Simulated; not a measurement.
# Stability test of a BaNb3 cell

All numbers below come from DFT PBE, scalar-relativistic, plane waves, PAW. Cutoff 420 eV; k points 8×8×8 on the computed 8-atom cell (Γ-centred); Gaussian smearing, width 0.10 eV; no spin polarisation.

The cell below (8 atoms, Pm-3n (No. 223)) is relaxed within its symmetry. It is a trial structure, and others of BaNb3 can lie lower.

```
CELL_PARAMETERS angstrom
5.53235 0.00000 0.00000
0.00000 5.53235 0.00000
0.00000 0.00000 5.53235
ATOMIC_POSITIONS crystal
Ba 0.00000 0.00000 0.00000
Ba 0.50000 0.50000 0.50000
Nb 0.00000 0.50000 0.25000
Nb 0.00000 0.50000 0.75000
Nb 0.25000 0.00000 0.50000
Nb 0.75000 0.00000 0.50000
Nb 0.50000 0.75000 0.00000
Nb 0.50000 0.25000 0.00000
```

For the test it was strained at random by about 1.5 %, the atoms were moved at random (σ = 0.05 Å), and all was relaxed without symmetry on a coarse k mesh with 0.1 eV smearing.

The k mesh leaves about 4 meV/atom of noise in metals.

(1) What happens?

Answers

(1) It returns to Pm-3n (No. 223), within 1 meV/atom of the start's energy. So it is a local minimum, stable against the distortions that fit this cell and this draw; softer or longer ones aren't excluded.

Cost: 3 runs of about 5.1 core-minutes in all, on Arm Neoverse V2 (shared hosts).